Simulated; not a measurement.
# Dielectric response of SiC (10-10) films, part 5 of 6

How well do thin wurtzite SiC (10-10) films screen a perpendicular field?

Plane-wave DFT, PBE, built-in PAW (the session's first sound run).

So far. Step 27 (Response with the atoms held, 24 atoms, units 6): The induced dipole is that of a conductor 14.70 Å thick. Step 28 (Relaxing in the field, 24 atoms, units 6, field 0.05 …): The dipole is 0.0663 e·Å, and the gap on the mesh 1.522 eV.

### Step 29. Field on, atoms free, 24 atoms, units 6, field -0.05 V/Å

The opposite sign, again from the field-free geometry; the difference of the two cancels what relaxes without a field.

input.yaml

```yaml
crystal:
  lattice:
    - [3.08, 0.0, 0.0]
    - [0.0, 5.05, 0.0]
    - [0.0, 0.0, 32.2259106328]
  atoms:
    - { symbol: Si, position: [0.0, 0.0218304488, 0.2859069411] }
    - { symbol: C, position: [0.0, 0.3637861677, 0.2805939005] }
    - { symbol: Si, position: [0.5, 0.4891574318, 0.3036769678] }
    - { symbol: C, position: [0.5, 0.8636528793, 0.3048905088] }
    - { symbol: Si, position: [0.5, 0.0037720378, 0.3619082265] }
    - { symbol: C, position: [0.5, 0.377537803, 0.3613656875] }
    - { symbol: Si, position: [0.0, 0.4985230356, 0.3888902813] }
    - { symbol: C, position: [0.0, 0.8757858605, 0.3889390447] }
    - { symbol: Si, position: [0.0, 0.0014347942, 0.4445627861] }
    - { symbol: C, position: [0.0, 0.3771015519, 0.4446327027] }
    - { symbol: Si, position: [0.5, 0.5005494077, 0.4723112551] }
    - { symbol: C, position: [0.5, 0.8768685001, 0.472185233] }
    - { symbol: Si, position: [0.5, 0.000549411, 0.5276887466] }
    - { symbol: C, position: [0.5, 0.3768685028, 0.5278147671] }
    - { symbol: Si, position: [0.0, 0.5014347981, 0.5554372156] }
    - { symbol: C, position: [0.0, 0.877101556, 0.5553672966] }
    - { symbol: Si, position: [0.0, -0.0014769524, 0.6111097196] }
    - { symbol: C, position: [0.0, 0.3757858731, 0.6110609536] }
    - { symbol: Si, position: [0.5, 0.5037720531, 0.6380917744] }
    - { symbol: C, position: [0.5, 0.8775378178, 0.6386343107] }
    - { symbol: Si, position: [0.5, -0.0108425425, 0.6963230335] }
    - { symbol: C, position: [0.5, 0.3636529031, 0.6951094888] }
    - { symbol: Si, position: [0.0, 0.52183047, 0.7140930596] }
    - { symbol: C, position: [0.0, 0.8637861917, 0.719406099] }
kpoints:
  mp_grid: { grid: [8, 6, 1] }
hamiltonian:
  xc: pbe
scf:
  occupations: { method: fixed }
  convergence: { dr2_threshold: 1.0e-10 }
efield:
  axis: 3
  dipole_correction: true
  ramp_position: 0.97
  ramp_width: 0.06
  amplitude: -0.05
relax:
  f_tol: 0.0006
  max_steps: 70
output:
  write_potential: true
  write_density: true
  volumetric_format: npy
```

The run is started by

```
$ dft run input.yaml --threads 4 --pin off --max-ram 16384MiB --backend cpu --events-out ev --progress --plain --runs-dir out
```

Numbers of over 12 decimals in the logs are rounded to 6 here.

What it wrote:

```text
[...]
Crystal: 24 atoms, lattice volume = 501.242 Å³
Basis set: ecut = 420 eV, 9773 PW (Γ), exchange–correlation on 48×72×432 points (8 copies of the dense FFT grid, shifted against one another)
Bands: 72, of which v1, the nominal top of the filled ones, is band 48 counted from 1 (47 counted from 0)
Symmetry: 2 space group operations
k-points: 20 of 48 (time reversal used)
[...]
- { symbol: Si, position: [0.0, -0.00147385, 0.611102] }
    - { symbol: C, position: [0.0, 0.375791, 0.611066] }
    - { symbol: Si, position: [0.5, 0.503793, 0.638071] }
    - { symbol: C, position: [0.5, 0.877549, 0.638647] }
    - { symbol: Si, position: [0.5, -0.010804, 0.696320] }
    - { symbol: C, position: [0.5, 0.363699, 0.695110] }
    - { symbol: Si, position: [0.0, 0.521920, 0.714064] }
    - { symbol: C, position: [0.0, 0.863877, 0.719440] }
[key lines of the parts left out:]
SCF converged after 6 iterations
Free energy (F): -10641.210341 eV
Fermi energy:    1.937402 eV
Dipole field:    D = -0.023936 V/Å  (p = -0.066304 e·Å, saw-weighted, corrected)
```

Wall time 90 s (4 threads of Arm Neoverse V1, shared host); peak memory 1.2 GiB.

The relaxation took 4 steps and lowered the energy by 7.8e-5 eV; the largest force on the free atoms ends at 3.5e-4 eV/Å.

The dipole is -0.0663 e·Å, and the gap on the mesh 1.522 eV.

### Step 30. Response with the atoms relaxed, 24 atoms, units 6

This step: plane-wave DFT, PBE, built-in PAW; response to a field along the normal, atoms relaxed.

Local field over the applied field, running mean. From the potentials at -0.05 and 0.05 V/Å; running mean over 2.667 Å, taken twice. Local field over applied field against z:

| z (Å) | local field over applied field |
| --- | --- |
| 5 | 0.985 |
| 6 | 0.921 |
| 7 | 0.749 |
| 8 | 0.462 |
| 9 | 0.216 |
| 10 | 0.0849 |
| 11 | 0.0689 |
| 12 | 0.0790 |
| 13 | 0.0910 |
| 14 | 0.0952 |
| 15 | 0.0959 |
| 16 | 0.0951 |
| 17 | 0.0955 |
| 18 | 0.0959 |
| 19 | 0.0919 |
| 20 | 0.0855 |
| 21 | 0.0679 |
| 22 | 0.0782 |
| 23 | 0.171 |
| 24 | 0.397 |
| 25 | 0.689 |
| 26 | 0.892 |
| 27 | 0.978 |
| 28 | 0.997 |

The induced dipole is that of a conductor 15.43 Å thick.

### Step 31. Relaxation, 32 atoms, units 8

This step: plane-wave DFT, PBE, built-in PAW.

System of this step: SiC (10-10), 8 units. The cell holds 32 atoms: 16 Si and 16 C. Its edges and angles: a = 3.080 Å, b = 5.050 Å, c = 37.561 Å, α = 90.0°, β = 90.0°, γ = 90.0°. It derives from SiC (wurtzite SiC). Vacuum lies along c.

The next thickness, treated alike, so that differences show the interior and the faces cancel.

input.yaml

```yaml
crystal:
  lattice:
    - [3.08, 0.0, 0.0]
    - [0.0, 5.05, 0.0]
    - [0.0, 0.0, 37.5606271201]
  atoms:
    - { symbol: Si, position: [0.0, 0.0, 0.2396126127] }
    - { symbol: C, position: [0.0, 0.375, 0.2396126127] }
    - { symbol: Si, position: [0.5, 0.5, 0.2632841934] }
    - { symbol: C, position: [0.5, 0.875, 0.2632841934] }
    - { symbol: Si, position: [0.5, 0.0, 0.3106273547] }
    - { symbol: C, position: [0.5, 0.375, 0.3106273547] }
    - { symbol: Si, position: [0.0, 0.5, 0.3342989354] }
    - { symbol: C, position: [0.0, 0.875, 0.3342989354] }
    - { symbol: Si, position: [0.0, 0.0, 0.3816420967] }
    - { symbol: C, position: [0.0, 0.375, 0.3816420967] }
    - { symbol: Si, position: [0.5, 0.5, 0.4053136774] }
    - { symbol: C, position: [0.5, 0.875, 0.4053136774] }
    - { symbol: Si, position: [0.5, 0.0, 0.4526568387] }
    - { symbol: C, position: [0.5, 0.375, 0.4526568387] }
    - { symbol: Si, position: [0.0, 0.5, 0.4763284193] }
    - { symbol: C, position: [0.0, 0.875, 0.4763284193] }
    - { symbol: Si, position: [0.0, 0.0, 0.5236715807] }
    - { symbol: C, position: [0.0, 0.375, 0.5236715807] }
    - { symbol: Si, position: [0.5, 0.5, 0.5473431613] }
    - { symbol: C, position: [0.5, 0.875, 0.5473431613] }
    - { symbol: Si, position: [0.5, 0.0, 0.5946863226] }
    - { symbol: C, position: [0.5, 0.375, 0.5946863226] }
    - { symbol: Si, position: [0.0, 0.5, 0.6183579033] }
    - { symbol: C, position: [0.0, 0.875, 0.6183579033] }
    - { symbol: Si, position: [0.0, 0.0, 0.6657010646] }
    - { symbol: C, position: [0.0, 0.375, 0.6657010646] }
    - { symbol: Si, position: [0.5, 0.5, 0.6893726453] }
    - { symbol: C, position: [0.5, 0.875, 0.6893726453] }
    - { symbol: Si, position: [0.5, 0.0, 0.7367158066] }
    - { symbol: C, position: [0.5, 0.375, 0.7367158066] }
    - { symbol: Si, position: [0.0, 0.5, 0.7603873873] }
    - { symbol: C, position: [0.0, 0.875, 0.7603873873] }
kpoints:
  mp_grid: { grid: [8, 6, 1] }
hamiltonian:
  xc: pbe
scf:
  occupations: { method: fixed }
  convergence: { dr2_threshold: 1.0e-09 }
efield:
  axis: 3
  dipole_correction: true
  ramp_position: 0.97
  ramp_width: 0.06
relax:
  f_tol: 0.003
  max_steps: 100
output:
  write_potential: true
  write_density: true
  volumetric_format: npy
```

What it wrote:

```text
[...]
Crystal: 32 atoms, lattice volume = 584.218 Å³
Basis set: ecut = 420 eV, 11359 PW (Γ), exchange–correlation on 48×72×512 points (8 copies of the dense FFT grid, shifted against one another)
Bands: 96, of which v1, the nominal top of the filled ones, is band 64 counted from 1 (63 counted from 0)
Symmetry: 2 space group operations
[...]
- { symbol: Si, position: [0.500000, 0.503425, 0.689851] }
    - { symbol: C, position: [0.500000, 0.877170, 0.690336] }
    - { symbol: Si, position: [0.500000, -0.011233, 0.739827] }
    - { symbol: C, position: [0.500000, 0.363272, 0.738769] }
    - { symbol: Si, position: [-7.209725967276431e-18, 0.521439, 0.755062] }
    - { symbol: C, position: [-1.0232548562391396e-18, 0.863389, 0.759632] }
[key lines of the parts left out:]
SCF converged after 6 iterations
Free energy (F): -14189.820169 eV
Fermi energy:    3.015022 eV
Dipole field:    D = -0.000000 V/Å  (p = -0.000000 e·Å, saw-weighted, corrected)
Work function:   Φ+ = 5.6185 eV   Φ− = 5.6184 eV
```

The job ended after 4.5 min (4 threads; peak memory 1.7 GiB; 18 min of CPU time).

Running mean over 2.667 Å of the planar mean; the ramp of the sawtooth is left out. The electron's electrostatic potential energy less the highest filled level by z:

| z (Å) | electron's electrostatic potential energy less the highest filled level (eV) |
| --- | --- |
| 4 | 5.62 |
| 5 | 5.62 |
| 6 | 5.58 |
| 7 | 5.04 |
| 8 | 0.0557 |
| 9 | -6.47 |
| 10 | -8.09 |
| 11 | -7.75 |
| 12 | -7.64 |
| 13 | -7.66 |
| 14 | -7.61 |
| 15 | -7.67 |
| 16 | -7.63 |
| 17 | -7.65 |
| 18 | -7.64 |
| 19 | -7.62 |
| 20 | -7.68 |
| 21 | -7.62 |
| 22 | -7.63 |
| 23 | -7.67 |
| 24 | -7.62 |
| 25 | -7.67 |
| 26 | -7.54 |
| 27 | -8.25 |
| 28 | -7.54 |
| 29 | -4.23 |
| 30 | 3.08 |
| 31 | 5.45 |
| 32 | 5.61 |
| 33 | 5.62 |
| 34 | 5.62 |

The relaxation took 8 steps and lowered the energy by 1.2 eV; the largest force on the free atoms ends at 6.1e-4 eV/Å.

The gap is 1.56 eV, with the valence edge 5.62 eV and the conduction edge 4.06 eV under the upper vacuum level.

### Step 32. Comparing the runs

Times are for 4 threads of Arm Neoverse V1, shared host. The runs compared:

| no. | units | gap by band count (eV) | ionisation energy, upper face (eV) | electron affinity, upper face (eV) | time | memory (GiB) |
| --- | --- | --- | --- | --- | --- | --- |
| 1 | 3 | 1.416 | 5.418 | 4.002 | 44 s | 0.75 |
| 2 | 4 | 1.467 | 5.525 | 4.058 | 68 s | 0.91 |
| 3 | 5 | 1.526 | 5.579 | 4.053 | 1.7 min | 1.1 |
| 4 | 6 | 1.555 | 5.610 | 4.055 | 2.4 min | 1.3 |
| 5 | 8 | 1.562 | 5.618 | 4.057 | 4.5 min | 1.7 |

The valence density, planar mean (3) oscillates, so the rows of the table below give means over windows of 1 Å about each position, cut where the curve ends. Its maxima inside the range that stand out by 2 % of the span (Å: e/Å³): 9.4: 0.576, 12.1: 0.544, 14.8: 0.575. Its minima: 10.8: 0.235, 13.5: 0.235.

The runs together. Table of valence density, planar mean by z; means over each step:

| z (Å) | 3 (e/Å³) | 4 (e/Å³) | 5 (e/Å³) | 6 (e/Å³) | 8 (e/Å³) |
| --- | --- | --- | --- | --- | --- |
| 5 | 2.4e-5 | 2.6e-5 | 2.7e-5 | 2.7e-5 | 2.8e-5 |
| 6 | 3.6e-4 | 3.7e-4 | 3.9e-4 | 3.9e-4 | 4.1e-4 |
| 7 | 0.00543 | 0.00563 | 0.00585 | 0.00590 | 0.00610 |
| 8 | 0.0823 | 0.0841 | 0.0865 | 0.0875 | 0.0901 |
| 9 | 0.439 | 0.440 | 0.442 | 0.444 | 0.449 |
| 10 | 0.436 | 0.434 | 0.431 | 0.430 | 0.426 |
| 11 | 0.282 | 0.285 | 0.286 | 0.287 | 0.290 |
| 12 | 0.497 | 0.496 | 0.496 | 0.495 | 0.495 |
| 13 | 0.324 | 0.326 | 0.325 | 0.324 | 0.322 |
| 14 | 0.366 | 0.351 | 0.352 | 0.354 | 0.358 |
| 15 | 0.503 | 0.485 | 0.482 | 0.480 | 0.479 |
| 16 | 0.139 | 0.275 | 0.279 | 0.280 | 0.279 |
| 17 | 0.0102 | 0.465 | 0.436 | 0.436 | 0.439 |
| 18 | 6.4e-4 | 0.399 | 0.414 | 0.413 | 0.409 |
| 19 | 4.4e-5 | 0.0645 | 0.290 | 0.288 | 0.291 |
| 20 | 3.1e-6 | 0.00422 | 0.523 | 0.492 | 0.490 |
| 21 | 0 | 2.8e-4 | 0.265 | 0.330 | 0.330 |
| 22 | 0 | 1.9e-5 | 0.0274 | 0.362 | 0.349 |
| 23 | 0 | 1.4e-6 | 0.00175 | 0.504 | 0.484 |
| 24 | 0 | 0 | 1.7e-4 | 0.211 | 0.295 |

### Step 33. Single point on the relaxed film, 32 atoms, units 8

The next thickness, treated alike, so that differences show the interior and the faces cancel.

input.yaml

```yaml
crystal:
  lattice:
    - [3.08, 0.0, 0.0]
    - [0.0, 5.05, 0.0]
    - [0.0, 0.0, 37.5606271201]
  atoms:
    - { symbol: Si, position: [0.0, 0.0214386262, 0.2449376951] }
    - { symbol: C, position: [0.0, 0.3633886309, 0.2403683855] }
    - { symbol: Si, position: [0.5, 0.4887673503, 0.2601731884] }
    - { symbol: C, position: [0.5, 0.8632717048, 0.2612308839] }
    - { symbol: Si, position: [0.5, 0.0034253738, 0.3101487214] }
    - { symbol: C, position: [0.5, 0.3771703825, 0.3096639057] }
    - { symbol: Si, position: [0.0, 0.4981282919, 0.333278964] }
    - { symbol: C, position: [0.0, 0.8754197487, 0.3333503151] }
    - { symbol: Si, position: [0.0, 0.0011662026, 0.3810706951] }
    - { symbol: C, position: [0.0, 0.3767784367, 0.3810874795] }
    - { symbol: Si, position: [0.5, 0.5000655224, 0.4048540794] }
    - { symbol: C, position: [0.5, 0.8764877142, 0.4047955319] }
    - { symbol: Si, position: [0.5, 0.0006272019, 0.4523779899] }
    - { symbol: C, position: [0.5, 0.3767344323, 0.4524189533] }
    - { symbol: Si, position: [0.0, 0.5004506771, 0.4762480393] }
    - { symbol: C, position: [0.0, 0.8766796649, 0.4762089403] }
    - { symbol: Si, position: [0.0, 0.0004506771, 0.5237519615] }
    - { symbol: C, position: [0.0, 0.3766796662, 0.5237910618] }
    - { symbol: Si, position: [0.5, 0.5006272041, 0.5476220108] }
    - { symbol: C, position: [0.5, 0.8767344336, 0.5475810485] }
    - { symbol: Si, position: [0.5, 6.5526e-05, 0.5951459205] }
    - { symbol: C, position: [0.5, 0.3764877174, 0.5952044684] }
    - { symbol: Si, position: [0.0, 0.5011662069, 0.6189293044] }
    - { symbol: C, position: [0.0, 0.8767784408, 0.6189125204] }
    - { symbol: Si, position: [0.0, -0.0018717032, 0.6667210352] }
    - { symbol: C, position: [0.0, 0.3754197543, 0.6666496843] }
    - { symbol: Si, position: [0.5, 0.5034253809, 0.6898512778] }
    - { symbol: C, position: [0.5, 0.8771703893, 0.6903360938] }
    - { symbol: Si, position: [0.5, -0.0112326427, 0.739826811] }
    - { symbol: C, position: [0.5, 0.3632717124, 0.7387691158] }
    - { symbol: Si, position: [0.0, 0.5214386365, 0.7550623039] }
    - { symbol: C, position: [0.0, 0.8633886393, 0.7596316141] }
kpoints:
  mp_grid: { grid: [8, 6, 1] }
hamiltonian:
  xc: pbe
scf:
  occupations: { method: fixed }
  convergence: { dr2_threshold: 1.0e-09 }
efield:
  axis: 3
  dipole_correction: true
  ramp_position: 0.97
  ramp_width: 0.06
output:
  eigenvalues: true
  dos: { projected: true, e_range: [-7, 7] }
  write_potential: true
  write_density: true
  volumetric_format: npy
checkpoint:
  write: end8.run
  compress: false
  write_wavefunctions: false
```

What it wrote:

```text
[...]
Crystal: 32 atoms, lattice volume = 584.218 Å³
Basis set: ecut = 420 eV, 11359 PW (Γ)
Bands: 96, of which v1, the nominal top of the filled ones, is band 64 counted from 1 (63 counted from 0)
Symmetry: 2 space group operations
k-points: 20 of 48 (time reversal used)
[...]
k-point 0: bands = [... 60 lower, 2.9167, 2.9510, 2.9959, 3.0151, 5.7152, 5.7286, 5.8994, 6.0770, ... 28 higher]
  k-point 1: bands = [... 60 lower, 2.7797, 2.7880, 2.8128, 2.9033, 5.7022, 5.7047, 5.9771, 6.0988, ... 28 higher]
  k-point 2: bands = [... 60 lower, 2.4681, 2.6164, 2.7600, 2.7883, 5.4829, 5.4843, 6.0906, 6.1740, ... 28 higher]
  k-point 19: bands = [... 60 lower, 1.0547, 1.0547, 2.7701, 2.7701, 4.5770, 4.5770, 6.4524, 6.4524, ... 28 higher]
[key lines of the parts left out:]
SCF converged after 10 iterations
Free energy (F): -14189.820114 eV
Fermi energy:    3.015052 eV
Dipole field:    D = -0.000001 V/Å  (p = -0.000004 e·Å, saw-weighted, corrected)
Work function:   Φ+ = 5.6185 eV   Φ− = 5.6184 eV
```

The job ended after 64 s (4 threads; peak memory 2.1 GiB; 4.2 min of CPU time).

Running mean over 2.667 Å of the planar mean; the ramp of the sawtooth is left out. Table of electron's electrostatic potential energy less the highest filled level by z:

z (Å), electron's electrostatic potential energy less the highest filled level (eV) and a bar from the least value:
```
        4       5.62 ##############################
        5       5.62 ##############################
        6       5.58 ##############################
        7       5.04 #############################
        8       0.06 ##################
        9      -6.47 ####
       10      -8.09 
       11      -7.75 #
       12      -7.64 #
       13      -7.66 #
       14      -7.61 #
       15      -7.67 #
       16      -7.63 #
       17      -7.65 #
       18      -7.64 #
       19      -7.62 #
       20      -7.68 #
       21      -7.62 #
       22      -7.63 #
       23      -7.67 #
       24      -7.62 #
       25      -7.67 #
       26      -7.54 ##
       27      -8.25 
       28      -7.54 ##
       29      -4.23 #########
       30       3.08 #########################
       31       5.45 ##############################
       32       5.61 ##############################
       33       5.62 ##############################
       34       5.62 ##############################
```

The gap is 1.56 eV, with the valence edge 5.62 eV and the conduction edge 4.06 eV under the upper vacuum level.

### Step 34. Atoms held, 32 atoms, units 8, field 0.05 V/Å

input.yaml: that of step 33 with these lines changed.

```diff
@@ -44,3 +44,3 @@
   occupations: { method: fixed }
-  convergence: { dr2_threshold: 1.0e-09 }
+  convergence: { dr2_threshold: 1.0e-10 }
 efield:
@@ -50,5 +50,4 @@
   ramp_width: 0.06
+  amplitude: 0.05
 output:
-  eigenvalues: true
-  dos: { projected: true, e_range: [-7, 7] }
   write_potential: true
@@ -56,5 +55 @@
   volumetric_format: npy
-checkpoint:
-  write: end8.run
-  compress: false
-  write_wavefunctions: false
```

What it wrote:

```text
[...]
Crystal: 32 atoms, lattice volume = 584.218 Å³
Basis set: ecut = 420 eV, 11359 PW (Γ)
Bands: 96, of which v1, the nominal top of the filled ones, is band 64 counted from 1 (63 counted from 0)
Symmetry: 2 space group operations
k-points: 20 of 48 (time reversal used)
[...]
k-point 0: bands = [... 60 lower, 2.9122, 2.9188, 3.0239, 3.0317, 5.6565, 5.7842, 5.8953, 6.0805, ... 28 higher]
  k-point 1: bands = [... 60 lower, 2.7371, 2.7843, 2.8576, 2.9111, 5.6336, 5.7728, 5.9679, 6.1051, ... 28 higher]
  k-point 2: bands = [... 60 lower, 2.4653, 2.6229, 2.7151, 2.8337, 5.4130, 5.5538, 6.0854, 6.1724, ... 28 higher]
  k-point 19: bands = [... 60 lower, 1.0314, 1.1007, 2.7055, 2.8345, 4.5135, 4.6403, 6.4459, 6.4546, ... 28 higher]
[key lines of the parts left out:]
SCF converged after 14 iterations
Free energy (F): -14189.822186 eV
Fermi energy:    3.039051 eV
Dipole field:    D = 0.025673 V/Å  (p = 0.082888 e·Å, saw-weighted, corrected)
```

Wall time 70 s (4 threads); peak memory 2.1 GiB; 4.6 min of CPU time.

The dipole is 0.0829 e·Å, and the gap on the mesh 1.474 eV.

### Step 35. Single point, 32 atoms, units 8, field -0.05 V/Å

input.yaml: that of step 34 with these lines changed.

```diff
@@ -50,3 +50,3 @@
   ramp_width: 0.06
-  amplitude: 0.05
+  amplitude: -0.05
 output:
```

What it wrote:

```text
[...]
Crystal: 32 atoms, lattice volume = 584.218 Å³
Basis set: ecut = 420 eV, 11359 PW (Γ)
Bands: 96, of which v1, the nominal top of the filled ones, is band 64 counted from 1 (63 counted from 0)
Symmetry: 2 space group operations
k-points: 20 of 48 (time reversal used)
[...]
k-point 0: bands = [... 60 lower, 2.9122, 2.9188, 3.0239, 3.0317, 5.6565, 5.7842, 5.8953, 6.0805, ... 28 higher]
  k-point 1: bands = [... 60 lower, 2.7371, 2.7843, 2.8576, 2.9111, 5.6336, 5.7728, 5.9679, 6.1051, ... 28 higher]
  k-point 2: bands = [... 60 lower, 2.4653, 2.6229, 2.7151, 2.8337, 5.4130, 5.5538, 6.0854, 6.1724, ... 28 higher]
  k-point 19: bands = [... 60 lower, 1.0314, 1.1007, 2.7055, 2.8345, 4.5135, 4.6403, 6.4459, 6.4546, ... 28 higher]
[key lines of the parts left out:]
SCF converged after 14 iterations
Free energy (F): -14189.822186 eV
Fermi energy:    3.039050 eV
Dipole field:    D = -0.025673 V/Å  (p = -0.082888 e·Å, saw-weighted, corrected)
```

Wall time 71 s (4 threads); peak memory 2.1 GiB.

The dipole is -0.0829 e·Å, and the gap on the mesh 1.474 eV.

### Step 36. Response with the atoms held, 32 atoms, units 8

This step: plane-wave DFT, PBE, built-in PAW; response to a field along the normal, atoms held.

Local field over the applied field, running mean. From the potentials at -0.05 and 0.05 V/Å; running mean over 2.667 Å, taken twice. Local field over applied field against z:

| z (Å) | local field over applied field |
| --- | --- |
| 5 | 0.984 |
| 6 | 0.920 |
| 7 | 0.749 |
| 8 | 0.486 |
| 9 | 0.250 |
| 10 | 0.133 |
| 11 | 0.115 |
| 12 | 0.124 |
| 13 | 0.133 |
| 14 | 0.137 |
| 15 | 0.140 |
| 16 | 0.142 |
| 17 | 0.143 |
| 18 | 0.143 |
| 19 | 0.143 |
| 20 | 0.143 |
| 21 | 0.142 |
| 22 | 0.141 |
| 23 | 0.139 |
| 24 | 0.136 |
| 25 | 0.129 |
| 26 | 0.120 |
| 27 | 0.115 |
| 28 | 0.169 |
| 29 | 0.342 |
| 30 | 0.607 |
| 31 | 0.839 |
| 32 | 0.959 |
| 33 | 0.993 |

The induced dipole is that of a conductor 19.29 Å thick.

### Step 37. Electronic ε from the series

This step: plane-wave DFT, PBE, built-in PAW; permittivity from the thickness series, atoms held.

Each added layer adds t(1 − 1/ε) to the dipole term, so the slope against thickness gives ε without a choice of where the film ends.

This step gave:

| Quantity | Value |
| --- | --- |
| slope | 0.8545 |
| intercept of the fit | 2.617 Å |
| ε of the interior | 6.873 |

Equivalent conductor thickness against distance between the outer atoms:

| distance between the outer atoms (Å) | equivalent conductor thickness (Å) |
| --- | --- |
| 6.09 | 7.83 |
| 8.78 | 10.1 |
| 11.46 | 12.4 |
| 14.14 | 14.7 |
| 19.50 | 19.3 |

By hand, from the thinnest and the thickest film: slope = (19.286 − 7.826) / (19.504 − 6.095) = 0.855, so ε = 1/(1 − 0.855) = 6.88.

[end of part 5 of 6]

[Logs are printed without paths, hosts, clocks, repeated set-up lines and the standing remarks that a program may print on its own settings, such as how far it seeks lower states.]

[Hosts, paths, dates, database ids (printed as entryN), source tags and the programs' standing remarks are cut or masked in the printed files.]

[Maps of the electrostatic potential energy from the program leave out the sawtooth potential of an applied field or a dipole correction, so their vacuum need not be flat; planar profiles and work functions include it.]
